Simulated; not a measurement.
Which functional gives which lattice for YTe?

Starting cell:

```cif
data_structure
_symmetry_space_group_name_H-M 'Fm-3m'
_symmetry_Int_Tables_number 225
_cell_length_a 6.0950
_cell_length_b 6.0950
_cell_length_c 6.0950
_cell_angle_alpha 90.000
_cell_angle_beta 90.000
_cell_angle_gamma 90.000
_cell_volume 226.42
loop_
_atom_site_label
_atom_site_type_symbol
_atom_site_symmetry_multiplicity
_atom_site_Wyckoff_symbol
_atom_site_fract_x
_atom_site_fract_y
_atom_site_fract_z
_atom_site_occupancy
Y1 Y 4 b 0.50000 0.00000 0.00000 1
Te1 Te 4 a 0.00000 0.00000 0.00000 1
```

Plane waves and PAW, scalar-relativistic (no spin–orbit coupling), 6×6×6 k-mesh. No spin polarisation. In the setting of the table the starting cell (space group Fm-3m) has 4.310 × 4.310 × 4.310 Å, angles 60.0 / 60.0 / 60.0°. Each functional was followed to zero pressure by scaling the cell, shape and atoms held, then fitted over four more volumes within ±4 % of it.

**Question.** What cell, stiffness and gap does each give?

**Answer.** 
```
         functional  V0 (Å³/atom)                                                 cell  B0 (GPa)  B′ from the pressures               gap on the mesh  cutoff (eV)
                LDA         27.41  4.264 × 4.264 × 4.264 Å, angles 60.0 / 60.0 / 60.0°        74                    4.3  zero (metallic on this mesh)          420
r2SCAN + D3(BJ)-ATM         28.91  4.340 × 4.340 × 4.340 Å, angles 60.0 / 60.0 / 60.0°        68                    4.3  zero (metallic on this mesh)          500
          RPBE + D4         28.22  4.304 × 4.304 × 4.304 Å, angles 60.0 / 60.0 / 60.0°        67                    4.3  zero (metallic on this mesh)          420
      BLYP + D3(BJ)         28.19  4.304 × 4.304 × 4.304 Å, angles 60.0 / 60.0 / 60.0°        68                    4.3  zero (metallic on this mesh)          420
    revPBE + D3(BJ)         27.82  4.285 × 4.285 × 4.285 Å, angles 60.0 / 60.0 / 60.0°        70                    4.3  zero (metallic on this mesh)          420
```

The volumes span 5.5 %, from LDA to r2SCAN + D3(BJ)-ATM. The stiffness doesn't follow the volume steadily: stiffest LDA (74 GPa at 27.41 Å³/atom), softest RPBE + D4 (67 GPa at 28.22 Å³/atom), yet r2SCAN + D3(BJ)-ATM is stiffer than RPBE + D4 in a larger cell (68 against 67 GPa).

Points behind the fit for revPBE + D3(BJ):

| V (Å³/atom) | E − Emin (meV/atom) | P (GPa) |
| --- | --- | --- |
| 26.706 | 10.52 | 3.11 |
| 27.263 | 2.56 | 1.47 |
| 27.819 | 0.00 | 0.00 |
| 28.375 | 2.31 | -1.33 |
| 28.932 | 8.99 | -2.52 |

Run times: 30 of the runs behind this (inputs of 2 atoms) took 0.39 to 1 s of wall time each (median 0.43 s), on 4 threads of Arm Neoverse V2. Launch command: `dft run input.yaml --threads 4 --pin off --max-ram 8192MiB --backend cpu --events-out ev --progress --plain --runs-dir out`. The hosts were shared, so the times are rough. The program was a development build.
